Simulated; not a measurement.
**Harmonic thermodynamics of InGa₂P₃**

These are results of DFT PBE, scalar-relativistic, plane waves, PAW, not measurements. Settings: 420 eV plane-wave cutoff, Γ-centred 12×12×4 mesh, fixed occupations. No spin polarisation. Phonons by linear response, acoustic sum rule imposed.

The cell, relaxed at this level:
Space group P3m1 (No. 156). a = 3.998 Å, b = 3.998 Å, c = 9.836 Å, α = 90.00°, β = 90.00°, γ = 120.00°
```
atom  site  symmetry       x       y       z
  In    1b       3m. 0.3333  0.6667  0.6651
  Ga    1a       3m. 0.0000  0.0000  0.0066
  Ga    1c       3m. 0.6667  0.3333  0.3262
   P    1a       3m. 0.0000  0.0000  0.7651
   P    1b       3m. 0.3333  0.6667  0.4036
   P    1c       3m. 0.6667  0.3333  0.0835
```

The cell was found from a structure generator's guess, not taken from experiment. The q mesh is coarse, so values between its points are rough.

Force constants from linear response on a 2×2×1 q mesh, interpolated to a fine mesh.

Phonon density of states, in bins of 10 cm⁻¹:
bin centre (cm⁻¹), share of modes (%) and a bar:
```
       -5        0.0
        5        0.0
       15        0.1
       25        0.3 #
       35        0.8 ##
       45        1.6 ####
       55        3.7 ##########
       65        4.5 ############
       75        4.1 ###########
       85        4.6 ############
       95        4.2 ###########
      105        3.7 ##########
      115        2.6 #######
      125        3.2 ########
      135        1.6 ####
      145        1.1 ###
      155        1.2 ###
      165        1.7 ####
      175        2.8 #######
      185        2.9 ########
      195        3.3 #########
      205        1.6 ####
      215        0.5 #
      225        0.0
      235        0.0
      245        0.0
      255        0.0
      265        0.0
      275        0.0
      285        0.0
      295        0.2 #
      305        9.8 ##########################
      315       11.4 ##############################
      325        8.0 #####################
      335        8.7 #######################
      345        4.9 #############
      355        6.7 ##################
      365        0.2 #
```

(1) What is the zero-point energy per atom?

(2) How large are the vibrational entropy and heat capacity at 300 K?

(3) Tabulate them against temperature.

Answers

(1) 41.1 meV.

(2) S = 3.55 k_B and C_V = 2.68 k_B per atom, 89 % of the Dulong–Petit value.

(3)
| T (K) | F_vib (meV/atom) | S (k_B/atom) | C_V (k_B/atom) |
| --- | --- | --- | --- |
| 100 | 37.1 | 1.16 | 1.49 |
| 200 | 21.0 | 2.52 | 2.37 |
| 300 | -5.3 | 3.55 | 2.68 |
| 400 | -39.5 | 4.34 | 2.81 |
| 500 | -79.7 | 4.97 | 2.88 |
| 600 | -124.9 | 5.50 | 2.91 |
| 700 | -174.3 | 5.95 | 2.94 |
| 800 | -227.3 | 6.35 | 2.95 |
| 900 | -283.5 | 6.69 | 2.96 |
| 1000 | -342.6 | 7.01 | 2.97 |

Run time: the PBE phonon run behind this needed 7.5 min of wall time on 4 threads of Intel Xeon 6975P-C (Granite Rapids), with a peak memory of 3.5 GiB. Command: `dft run input.yaml --threads 4 --pin off --max-ram 8192MiB --backend cpu --events-out ev --progress --plain --runs-dir out`. The host was shared with other jobs. The program was a development build.
